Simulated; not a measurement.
This input for rocksalt-structured LaS was spoiled on purpose:

```yaml
crystal:
  lattice:
    - [0.0, 2.9397965361, 2.9397965361]
    - [2.9397965361, 0.0, 2.9397965361]
    - [2.9397965361, 2.9397965361, 0.0]
  atoms:
    - { symbol: La, position: [0.5, 0.5, 0.5] }
    - { symbol: S, position: [0.0, 0.0, 0.0] }
basis:
  ecutwfc: 420
  ecutrho_ratio: 4
kpoints:
  mp_grid: { grid: [10, 10, 10] }
hamiltonian:
  xc: pbe
scf:
  occupations: { method: gaussian, width: 0.05 }
  max_iter: 100
output:
  forces: true
  stresss: true
magnetization:
  noncollinear: true
  spin_orbit: true
```

Launched as:
```sh
dft run input.yaml --threads 4 --pin off --max-ram 8192MiB --backend cpu --events-out ev --progress --plain --runs-dir out
```

What is wrong with it?

A misspelt key. Against the sound input: output.stress: "stress" → "stresss" (the cap on iterations is only a precaution).

What the program printed:

```
Error: YAML parse error: error: line 21 column 3: unknown field `stresss`, expected one of write_density, write_potential, write_potential_components, volumetric_format, write_bands, fatbands, populations, hubbard, elf, band_densities, bader, dos, optics, efg, charged_corrections, wannier, polarization, topological_invariants, transmission, current_voltage, crpa, pair_interaction, rpa_energy, embedding, core_levels, xc_energy_on_converged_density, boltztrap, local_orbitals, orbitals, eigenstates, states_by_energy, atomic_orbital_hamiltonian, active_space, given_orbital_levels, support_matrices, forces, stress, cutoff_correction, eigenvalues, band_residual_tolerance, publish_guard_bands
  --> <input>:21:3
   |
```

The input was refused before any iteration. It ran for 0.01 s on 4 threads of AMD EPYC 9B45 (Zen 5) (shared host), peak memory 0.029 GiB. The run before the change (PBE with spin–orbit coupling, 420 eV, 10×10×10 mesh) gave:

```tsv
run	P (GPa)	gap on the mesh (eV)	cell moment (μB)	largest force component (eV/Å)
sound	0.1	metal	0.00 (no moment typed)	0.000
```

The start was a prototype's sites filled with these elements; the Crystallography Open Database holds the compound in this structure.
